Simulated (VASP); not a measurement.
A run of VASP 6.6.1:

Contents of INCAR:

```
SYSTEM = SiF4
PREC = Accurate
ENCUT = 600
EDIFF = 1E-6
ISMEAR = 0
SIGMA = 0.02
LREAL = .False.
LASPH = .True.
NELM = 100
ALGO = Normal
ISIF = 3
LWAVE = .False.
LCHARG = .False.
GGA = PE
IBRION = 2
NSW = 100
EDIFFG = -0.01
```

The input KPOINTS:

```
Automatic mesh
0
Gamma
  6 6 6
  0 0 0
```

File POSCAR:

```
SiF4
1.0
    1.8160602909      1.0485028978      5.5140995005
   -1.8160602909      1.0485028978      5.5140995005
    0.0000000000     -2.0970057956      5.5140995005
Si F
1 4
Direct
    0.0000000000      0.0000000000      0.0000000000
    0.6654629748      0.6654629748      0.6654629748
    0.0951450436      0.0951450436      0.0951450436
    0.9048549564      0.9048549564      0.9048549564
    0.3345370252      0.3345370252      0.3345370252
```

Potentials or basis: VASP PAW PBE potentials, release 64 (Si, F).

Run with:

```sh
$ cat potpaw_PBE.64/Si/POTCAR potpaw_PBE.64/F/POTCAR > POTCAR
$ mpirun -np 1 vasp_std > vasp.out
```

Hardware: 1 thread of AMD EPYC 7R13 Processor (Zen 3), with other jobs on the host.

How long does it take, and how much memory?

It took 5.5 min on 1 thread of AMD EPYC 7R13 Processor (Zen 3) (shared host), peak memory 0.31 GiB. Counts: scf iterations 37, k points 32, ion steps 5.
